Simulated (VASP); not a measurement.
Here is a VASP 6.6.1 calculation.

File INCAR:

```
ALGO = Normal
EDIFF = 1E-6
ENCUT = 230
GGA = PE
ISIF = 2
ISMEAR = 1
KPAR = 2
LASPH = True
LCHARG = True
LREAL = False
LVHAR = True
LWAVE = False
NBANDS = 42
NELM = 100
PREC = Accurate
SIGMA = 0.1
```

KPOINTS

```
k-points
0
Gamma
  16 16 5
```

Contents of POSCAR:

```
Sc                                      
1.0
    3.2858043600      0.0000000000      0.0000000000
   -1.6429021800      2.8455900700      0.0000000000
    0.0000000000      0.0000000000     15.6085311489
  Sc            
     6
Direct
     0.0000000000000000    0.0000000000000000    0.0000000000000000
     0.3333330000000032    0.6666669999999968    0.1666666699999979
     0.6666669999999968    0.3333330000000032    0.3333333300000021
     0.0000000000000000    0.0000000000000000    0.5000000000000000
     0.3333330000000032    0.6666669999999968    0.6666666699999979
     0.6666669999999968    0.3333330000000032    0.8333333300000021
```

Potentials or basis: VASP PAW PBE potentials, release 64 (Sc_sv).

The run is started by

```console
$ cat potpaw_PBE.64/Sc_sv/POTCAR > POTCAR
$ mpirun -np 2 vasp_std > vasp.out
```

Problem. Predict the band gap on the k mesh.

Solution. None (metal or under the smearing width).

The PBE single point behind this (6 atoms in its input) took 56 s on 2 MPI ranks of Intel Xeon Platinum 8488C (Sapphire Rapids). The host was shared with other jobs, which can slow a run.
